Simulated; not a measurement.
MgF₂ built on the fluorite prototype at its r2SCAN geometry, run in a PAW code at 2 levels of theory. (Calculated; spin-unpolarised; the phase may be known or hypothetical.)

The LDA input:
```yaml
crystal:
  lattice:
    - [0.0, 2.4613375094, 2.4613375094]
    - [2.4613375094, 0.0, 2.4613375094]
    - [2.4613375094, 2.4613375094, 0.0]
  atoms:
    - { symbol: Mg, position: [0.0, 0.0, 0.0] }
    - { symbol: F, position: [0.25, 0.25, 0.25] }
    - { symbol: F, position: [0.75, 0.75, 0.75] }
kpoints:
  mp_grid: { grid: [10, 10, 10] }
  band_path:
    path:
      - [0.0, 0.0, 0.0]
      - [0.5, 0.0, 0.5]
      - [0.625, 0.25, 0.625]
      - [0.375, 0.375, 0.75]
      - [0.5, 0.5, 0.5]
      - [0.5, 0.25, 0.75]
      - [0.0, 0.5, 0.5]
    npoints: 1
hamiltonian:
  xc: lda
scf:
  occupations: { method: fixed }
  n_extra_bands: 4
output:
  forces: true
  stress: true
  eigenvalues: true
```

Main results, then, where recorded, the levels near the gap in eV from the Fermi energy (columns number the bands from 0), one row a point of the path (Γ, X, U, K, L, W, X):
```
Crystal: 3 atoms, lattice volume = 29.822 Å³
Symmetry: 48 space group operations
Space group: Fm-3m (ITA 225)
```
```
Basis set: ecut = 420 eV, 561 PW (Γ)
Bands: 16, of which v1, the nominal top of the filled ones, is band 12 counted from 1 (11 counted from 0)
k-points: 47 of 1000
Free energy (F): -3493.959944 eV
Fermi energy:    3.808907 eV
--- Stress (GPa, compression-positive) ---
       -4.849108       0.000000       0.000000
        0.000000      -4.849108       0.000000
        0.000000       0.000000      -4.849108
  P = ⅓ Tr σ = -4.8491 GPa (-48.491 kbar)
```
```tsv
band_7	band_8	band_9	band_10	band_11	band_12	band_13	band_14
-2.788	-2.788	-0.686	-0.686	-0.686	6.176	14.585	14.585
-3.520	-3.520	-0.365	-0.365	0.000	10.975	12.228	12.900
-3.443	-3.168	-0.914	-0.765	-0.108	11.425	12.756	13.356
-3.443	-3.168	-0.914	-0.765	-0.108	11.425	12.756	13.356
-2.536	-1.989	-1.989	-1.935	-1.935	10.923	11.422	17.341
-4.152	-2.070	-2.070	-0.229	-0.144	11.832	12.615	14.264
-3.520	-3.520	-0.365	-0.365	0.000	10.975	12.228	12.900
```

The LDA gap is indirect, 6.18 eV (X to Γ), below the direct gap of 6.86 eV at Γ.

Problem. Another run on the same cell gave
```
Basis set: ecut = 500 eV, 749 PW (Γ)
Bands: 16, of which v1, the nominal top of the filled ones, is band 12 counted from 1 (11 counted from 0)
k-points: 47 of 1000
Free energy (F): -3551.158125 eV
Fermi energy:    3.616662 eV
--- Stress (GPa, compression-positive) ---
        0.000131       0.000000       0.000000
        0.000000       0.000131       0.000000
        0.000000       0.000000       0.000131
  P = ⅓ Tr σ = 0.0001 GPa (0.001 kbar)
```
```tsv
band_7	band_8	band_9	band_10	band_11	band_12	band_13	band_14
-2.776	-2.776	-0.689	-0.689	-0.689	7.339	16.138	16.138
-3.475	-3.475	-0.365	-0.365	0.000	12.222	13.670	14.440
-3.378	-3.125	-0.897	-0.761	-0.108	12.608	14.324	14.833
-3.378	-3.125	-0.897	-0.761	-0.108	12.608	14.324	14.833
-2.479	-1.969	-1.969	-1.909	-1.909	12.035	12.931	19.132
-4.076	-2.040	-2.040	-0.225	-0.146	12.924	14.283	15.782
-3.475	-3.475	-0.365	-0.365	0.000	12.222	13.670	14.440
```
Which level of theory and mesh gave it?

Solution. It is r2SCAN, on 10×10×10; the blocks that differ from the first input, but for the band path:
```yaml
hamiltonian:
  xc: r2scan
```
With r2SCAN the valence top lies at X and the conduction bottom at Γ, 7.34 eV higher; the smallest vertical gap, at Γ, is 8.03 eV. The mean stress is close to zero (0.00 GPa).

Totals of different functionals can't be compared.

Time and hardware: 5 timed runs behind this (inputs of 3 atoms) took 0.92 to 7.8 s of wall time each (median 2.3 s), on 2 threads of Arm Neoverse V1. For example: LDA single point, 0.92 s; r2SCAN single point, 2.3 s; r2SCAN relaxation, 7.6 s. Launch command: `dft run input.yaml --threads 2 --pin off --max-ram 2211MiB --backend cpu --events-out ev --progress --plain --runs-dir out`. The times give a sense of scale, and aren't a controlled comparison. The hosts were shared with other jobs. The program was a development build.
